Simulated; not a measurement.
# NaCl(001) slab, 2 layers: phonons and vibrational spectra, part 2 of 3

Task: relax NaCl(001) slab, 2 layers, then find its harmonic phonons.

DFT PBEsol, scalar-relativistic, plane waves, PAW; PAW set soft_1.

So far: Set-up; Relaxation.

### Step 2. Relaxation (continued)

ELF in the ac plane at fractional y = 0.000, with atoms of Cl and Na within 0.2 Å of it. It is the smooth field of the valence electrons, not physical close to the nuclei.

Ten even steps from '_' (0.00) to '@' (0.85), each cell a mean:
```
____________________________
____________________________
____________________________
____________________________
____________________________
____________________________
____________________________
____________________________
____________________________
____________________________
____________________________
____________________________
____________________________
____________________________
::::::..____________....::::
@@@@%%%%**--____..==##%%@@@@
**%%@@@@%%==..__::**@@@@@@##
====--::..__________::--====
++**++..______________::**++
::..____________________....
____________________________
____________________________
____________________________
____________________________
```
Columns run along a (3.9 Å), rows up along c (29.4 Å). Atoms in or near the plane, at fractional coordinates: Cl at (0.00, 0.32), Na at (0.00, 0.22).

### Step 3. Tight relaxation

Phonons need a cell at rest on their own settings, so the relaxation is repeated with tight tolerances on forces and stress on the k mesh and occupations of the first response run.

input.yaml reads:

```yaml
crystal:
  lattice:
    - [2.7411610973, 2.7411610973, 0.0]
    - [-2.7411610973, 2.7411610973, 0.0]
    - [0.0, 0.0, 29.44001984]
  atoms:
    - { symbol: Cl, position: [0.5, 0.5, 0.2188281705] }
    - { symbol: Cl, position: [0.0, 0.0, 0.3185355978] }
    - { symbol: Na, position: [0.0, 0.0, 0.2239126881] }
    - { symbol: Na, position: [0.5, 0.5, 0.3134510802] }
  periodic: [true, true, false]
kpoints:
  mp_grid: { grid: [8, 8, 1] }
hamiltonian:
  xc: pbesol
  pseudopotentials: { kind: paw, paw: { folder: soft_1 }, xc_functional: pbe }
scf:
  occupations: { method: fixed }
output:
  forces: true
  stress: true
  eigenvalues: true
  write_density: true
  write_potential: true
  elf: true
  volumetric_format: npy
relax:
  adjacent_minimum: "off"
  f_tol: 0.001
  max_steps: 60
  cell: { stress_2d_tol: 0.002 }
```

Command:

```
dft run input.yaml --threads 4 --pin off --max-ram 16384MiB --backend cpu --events-out ev --progress --plain --runs-dir out
```

Numbers of over 12 decimals in the logs are rounded to 6 here.

The program printed:

```text
[...]
Crystal: 4 atoms, lattice volume = 442.423 Å³
Basis set: ecut = 420 eV, 8715 PW (Γ), exchange–correlation on 54×54×400 points (8 copies of the dense FFT grid, shifted against one another)
Bands: 20, of which v1, the nominal top of the filled ones, is band 16 counted from 1 (15 counted from 0)
Symmetry: 16 space group operations
[...]
k-points: 15 of 64
[...]
--- Relaxed structure (3 steps of the walk, 3 accepted, 1 SCFs on fresh bases) ---
[...]
cell:  # Å, volume = 442.2574 Å³
    - [2.740650, 2.740650, 0.0]
    - [-2.740650, 2.740650, 0.0]
    - [0.0, 0.0, 29.44001984]
  atoms:
    - { symbol: Cl, position: [0.5, 0.5, 0.218815] }
    - { symbol: Cl, position: [0, 0, 0.318549] }
    - { symbol: Na, position: [0, 0, 0.223943] }
    - { symbol: Na, position: [0.5, 0.5, 0.313421] }
[key lines of the parts left out:]
SCF converged after 11 iterations
Free energy (F): -5080.272382 eV
Fermi energy:    -6.848597 eV
P = ½ c Tr σ = -0.0009 N/m
```

It took 10 s on 4 threads of Arm Neoverse V1, shared host; peak memory 0.71 GiB.

Little changed from the start: no atom moved by 0.005 Å and no cell edge by 0.1 %.

This step gave:

| Quantity | Value |
| --- | --- |
| gap on the k-mesh | 5.208 eV |
| direct gap on mesh | 5.208 eV |
| area per atom | 3.756 Å² |

ELF in the ac plane at fractional y = 0.000, with atoms of Cl and Na within 0.2 Å of it. It is the smooth field of the valence electrons, not physical close to the nuclei.

Ten even steps from '_' (0.00) to '@' (0.85), each cell a mean:
```
____________________________
____________________________
____________________________
____________________________
____________________________
____________________________
____________________________
____________________________
____________________________
____________________________
____________________________
____________________________
____________________________
____________________________
::::::..____________....::::
@@@@%%%%**--____..==##%%@@@@
**%%@@@@%%==..__::**@@@@@@##
====--::..__________::--====
++**++..______________::**++
::..____________________....
____________________________
____________________________
____________________________
____________________________
```
Columns run along a (3.9 Å), rows up along c (29.4 Å). Atoms in or near the plane, at fractional coordinates: Cl at (0.00, 0.32), Na at (0.00, 0.22).

Valence density in the ac plane at fractional y = 0.000, with atoms of Cl and Na within 0.2 Å of it. It is the smooth field of the valence electrons, not physical close to the nuclei.

Ten steps, logarithmic in the rise over the least value, from '_' (0 e/Å³) to '@' (13 e/Å³), each cell a mean:
```
____________________________
____________________________
____________________________
____________________________
____________________________
____________________________
____________________________
____________________________
____________________________
____________________________
____________________________
____________________________
____________________________
____________________________
____________________________
====--::..__________..::--==
==++++--::..______..::==++++
::::....______________....::
@@%%++..______________::**@@
::..______________________..
____________________________
____________________________
____________________________
____________________________
```
Columns run along a (3.9 Å), rows up along c (29.4 Å). Atoms in or near the plane, at fractional coordinates: Cl at (0.00, 0.32), Na at (0.00, 0.22).

Electrostatic potential energy in the ac plane at fractional y = 0.000, with atoms of Cl and Na within 0.2 Å of it. With pseudopotentials it is smooth inside the atoms' cores, unlike the true potential.

Values in eV, 24 rows by 14 columns, each cell a mean:
```
  0   0   0   0   0   0   0   0   0   0   0   0   0   0
  0   0   0   0   0   0   0   0   0   0   0   0   0   0
  0   0   0   0   0   0   0   0   0   0   0   0   0   0
  0   0   0   0   0   0   0   0   0   0   0   0   0   0
  0   0   0   0   0   0   0   0   0   0   0   0   0   0
  0   0   0   0   0   0   0   0   0   0   0   0   0   0
  0   0   0   0   0   0   0   0   0   0   0   0   0   0
  0   0   0   0   0   0   0   0   0   0   0   0   0   0
  0   0   0   0   0   0   0   0   0   0   0   0   0   0
  0   0   0   0   0   0   0   0   0   0   0   0   0   0
  0   0   0   0   0   0   0   0   0   0   0   0   0   0
  0   0   0   0   0   0   0   0   0   0   0   0   0   0
  0   0   0   0   0   0   0   0   0   0   0   0   0   0
  0   0   0   0   0   0   0   0   0   0   0   0   0   0
  0   0   0   0   0   0   0   0   0   0   0   0   0   0
-11 -10  -7  -3  -1   0   0   0   0   0  -1  -4  -8 -10
-22 -21 -18 -10  -3  -1  -1  -1  -1  -1  -4 -14 -20 -21
 -6  -5  -3  -2  -1  -1  -1   0  -1  -1  -1  -2  -4  -5
-22 -22 -18  -8  -4  -2  -1  -1  -1  -2  -5 -10 -20 -22
 -7  -6  -4  -3  -2  -1   0   0   0  -1  -2  -3  -5  -7
 -1  -1  -1   0   0   0   0   0   0   0   0   0  -1  -1
  0   0   0   0   0   0   0   0   0   0   0   0   0   0
  0   0   0   0   0   0   0   0   0   0   0   0   0   0
  0   0   0   0   0   0   0   0   0   0   0   0   0   0
```
Columns run along a (3.9 Å; values clipped at the 3rd and 97th percentile), rows up along c (29.4 Å). Atoms in or near the plane, at fractional coordinates: Cl at (0.00, 0.32), Na at (0.00, 0.22).

The largest force component left is 0.45 meV/Å, within the tolerances set.

### Step 4. Zone-centre response

The zone centre comes first: it holds the modes that light can see, as far as symmetry allows. The response to a homogeneous field gives the Born charges and the dielectric tensor.

input.yaml, the sections that differ from step 3:

```yaml
crystal:
  lattice:
    - [2.7406495388, 2.7406495388, 0.0]
    - [-2.7406495388, 2.7406495388, 0.0]
    - [0.0, 0.0, 29.44001984]
  atoms:
    - { symbol: Cl, position: [0.5, 0.5, 0.2188146238] }
    - { symbol: Cl, position: [0.0, 0.0, 0.3185491445] }
    - { symbol: Na, position: [0.0, 0.0, 0.2239426687] }
    - { symbol: Na, position: [0.5, 0.5, 0.3134210996] }
  periodic: [true, true, false]
output:
  eigenvalues: true
phonons:
  method: dfpt
  dielectric: true
# kpoints, hamiltonian, scf: as in step 3
# relax: removed
```

The program printed:

```text
Warning: phonons.dielectric: true without phonons.rigid_motions: the static dielectric tensor ε⁰ will be withheld (ε∞, Z* and the rows of modes are given); for a crystal or a slab, whose only rigid motions are the translations, set phonons.rigid_motions: translations
Warning: crystal.symmetry: narrowed to the stabiliser of the run's FFT grids — unitary ops 16 → 8. A phonons.method: dfpt run fills in the rows of the dynamical matrix that it does not solve by its symmetry operations, which is exact only for operations that map its FFT grids onto themselves: filled in by any other, the frequencies could depend on the order in which like atoms are typed, or, by more than the grids' own error, on where the crystal sits among the grids' points. Excluded: 8 operations. The run can therefore solve more perturbations, solve them on more k-points, or both, and cost more. [rest of the remark cut]
[...]
Crystal: 4 atoms, lattice volume = 442.257 Å³
Basis set: ecut = 420 eV, 8715 PW (Γ), exchange–correlation on 54×54×400 points (8 copies of the dense FFT grid, shifted against one another)
Bands: 20, of which v1, the nominal top of the filled ones, is band 16 counted from 1 (15 counted from 0)
Symmetry: 16 space group operations
k-points: 21 of 64 (irreducible under 2 space group operations, time reversal used)
[...]
SCF iter   1: F=—  HF=-5080.886000 eV  |F-HF|=—  |Δ(HF+E_count)|=         —  Δρ=1.26e-2  dr2=1.82e0  ethr=3.10e-3  ⟨swp⟩=7.4  Hψ=2157  notcnv=0  defer=34
[...]
SCF iter  10: F=-5080.272382 eV  HF=-5080.272382 eV  |F-HF|=1.64e-11  |Δ(HF+E_count)|=  1.08e-10  Δρ=7.03e-8  dr2=2.84e-11  ethr=1.00e-12  ⟨swp⟩=20.5  Hψ=3984  notcnv=0
SCF 1 converged in 10 iterations: F = -5080.272382 eV  dr2 = 2.84e-11
[...]
DFPT response loops at Γ: preconditioner auto → none (the input reference at scf.mixing.eps_inf says where Resta's filter doesn't serve); β = 0.50; Broyden in place of MSR1
SCF converged after 10 iterations
Free energy (F): -5080.272382 eV
[...]
Internal energy: -5080.272382 eV  (E = F + TS)
E sigma→0 (E₀):  -5080.272382 eV
Fermi energy:    -6.848592 eV
[...]
--- Band table (eV; the first three rows and the last of 21) ---
  k-point 0: bands = [... 12 lower, -7.1162, -7.1162, -6.8486, -6.8486, -1.6405 (-1.6405°), -0.7666 (-0.7671°), 0.1266, 0.3635]
  k-point 1: bands = [... 12 lower, -7.0997, -7.0752, -7.0156, -6.8515, -1.3486 (-1.3486°), -0.6169 (-0.6174°), 0.2942, 0.5390]
  k-point 2: bands = [... 12 lower, -7.4223, -7.0548, -7.0085, -6.8631, -0.6534 (-0.6534°), -0.2570 (-0.2573°), 0.7436, 0.9870]
  k-point 20: bands = [... 12 lower, -7.7482, -7.7482, -7.1630, -7.1630, 0.9475, 0.9475, 1.6936, 1.6936]
  ° read free of the cell's end (the report's vacuum.weakly_bound_levels)
--- Phonons (Γ-DFPT): 8 representative perturbations + reference, on 21 of 64 k-points (Σ response iterations 36) ---
  ASR residual: 7.673e-4 → 0.000e0 eV/Å²; symmetrization residual: 6.941e-6 eV/Å²
  The last average, over the group as it would stand without the narrowing to the FFT grids, took up to 3.132e-5 eV/Å² of the zone centre's force constants
  ASR residual per site (eV/Å²): 2.25e-4 2.07e-4 5.81e-4 7.67e-4
  Γ frequencies (cm⁻¹): 0.00 0.00 0.00 64.99 64.99 132.72 143.86 191.81 191.81 195.70 195.70 210.05
  ε∞ (high-frequency dielectric tensor):
        1.313047    -0.000000     0.000000
        0.000000     1.313047     0.000000
        0.000000     0.000000     1.127480
  α∞ (the layer's polarisability for a field applied outside it; Å, Gaussian; ε∞ is over the cell's 29.440 Å):
        0.733396    -0.000000     0.000000
        0.000000     0.733396     0.000000
        0.000000     0.000000     0.298656
  ε⁰ (static dielectric tensor): not given — the deck does not say what the cell's rigid motions are, and on a molecule in a box or a wire the rigid rotations would enter the sum over the modes at Γ. For a crystal or a slab, whose only rigid motions are the translations, set phonons.rigid_motions: translations.
  Born effective charges Z* (e; rows j = field, columns β = displacement):
    site 0:
        -1.12292   -0.00000    0.00000
         0.00000   -1.12292    0.00000
        -0.00000   -0.00000   -0.40119
    site 1:
        -1.12292   -0.00000    0.00000
         0.00000   -1.12292    0.00000
         0.00000    0.00000   -0.40119
    site 2:
         1.12292    0.00000    0.00000
        -0.00000    1.12292    0.00000
         0.00000   -0.00000    0.40119
    site 3:
         1.12292    0.00000    0.00000
        -0.00000    1.12292    0.00000
        -0.00000    0.00000    0.40119
  Z* charge neutrality: 1.824e-5 e pre-enforcement
  k-mesh period / interband length: 31.0 Å / 1.26 Å = 24.66 at k = (0.0000, 0.0000, 0.0000), direct gap 5.208 eV — 14 or more, which is no proof of convergence; an axis of the mesh has one division: compare the results on two meshes, or along an axis of vacuum in a longer cell
  optical modes at Γ without the LO–TO term, one row a degenerate level:
      ω (cm⁻¹)  modes    IR ((D/Å)²/amu)
         64.99      2             0.0000
        132.72      1             0.0000
        143.86      1             0.0000
        191.81      2             8.3441
        195.70      2             0.0000
        210.05      1             0.5325
```

Wall time 63 s (4 threads); peak memory 1.2 GiB; 4 min of CPU time.

Numbers from this step:

```yaml
sum_rule_residual_before_enforcement: 7.67e-4 eV/Å²
miss_of_the_charge_sum_rule: 1.82e-5 e
point_group: 4/mmm
highest_optical_mode_at_the_zone_centre_no_lo_to_term: 210.1 cm⁻¹
lowest_optical_zone_centre_mode: 64.99 cm⁻¹
largest_born_charge_third_of_the_trace: -0.8823 e
```

Without the LO-TO term. Patterns of degenerate modes are one choice out of their space. The modes at Γ (shares of kinetic energy by element, %):

| mode | frequency (cm⁻¹) | symmetry | Cl % | Na % |
| --- | --- | --- | --- | --- |
| 1 | 0.0 | acoustic | 61 | 39 |
| 2 | 0.0 | acoustic | 61 | 39 |
| 3 | 0.0 | acoustic | 61 | 39 |
| 4 | 65.0 | Eg | 60 | 40 |
| 5 | 65.0 | Eg | 60 | 40 |
| 6 | 132.7 | A1g | 98 | 2 |
| 7 | 143.9 | A1g | 2 | 98 |
| 8 | 191.8 | Eu | 39 | 61 |
| 9 | 191.8 | Eu | 39 | 61 |
| 10 | 195.7 | Eg | 40 | 60 |
| 11 | 195.7 | Eg | 40 | 60 |
| 12 | 210.1 | A2u | 39 | 61 |

Displacements in mode 4 (65.0 cm⁻¹), the largest set to 1:
```
Cl1  0.99  0.00  0.00
Cl2 -0.99  0.00  0.00
Na3  1.00  0.00  0.00
Na4 -1.00  0.00  0.00
```

Displacements in mode 6 (132.7 cm⁻¹), the largest set to 1:
```
Cl1  0.00  0.00  1.00
Cl2  0.00  0.00 -1.00
Na3  0.00  0.00 -0.18
Na4  0.00  0.00  0.18
```

High-frequency dielectric tensor, averaged over the cell of height 29.4 Å or as lengthened by the program, vacuum included. Tensor:

|  | x | y | z |
| --- | --- | --- | --- |
| x | 1.313 | 0 | 0 |
| y | 0 | 1.313 | 0 |
| z | 0 | 0 | 1.127 |

Born charge (rows field, columns displacement) (e), principal values of the symmetric part by kind of site:

| atom | atoms with these values | low | middle | high | mean |
| --- | --- | --- | --- | --- | --- |
| Cl1 | 2 | -1.12 | -1.12 | -0.40 | -0.88 |
| Na3 | 2 | 0.40 | 1.12 | 1.12 | 0.88 |

In full for Cl1:

```
-1.12  0.00  0.00
 0.00 -1.12  0.00
 0.00  0.00 -0.40
```

Transverse modes. Infrared lines, with heights relative to the strongest:

| position (cm⁻¹) | label | relative intensity |
| --- | --- | --- |
| 65 | Eg | 0.0 |
| 133 | A1g | 0.0 |
| 144 | A1g | 0.0 |
| 192 | Eu | 100 |
| 196 | Eg | 0.0 |
| 210 | A2u | 6.4 |

Before it was imposed, the acoustic sum rule was missed by 7.7e-4 eV/Å² and the charge sum rule by 1.8e-5 e. Small misses are needed for a sound result but don't prove that mesh and cutoff are converged. The lowest optical mode is real, 65.0 cm⁻¹.

(Continued in part 3 of 3.)

[Logs are printed without paths, hosts, clocks, repeated set-up lines and the standing remarks that a program may print on its own settings, such as how far it seeks lower states.]

[Hosts, paths, dates, database ids (printed as entryN), source tags and the programs' standing remarks are cut or masked in the printed files.]
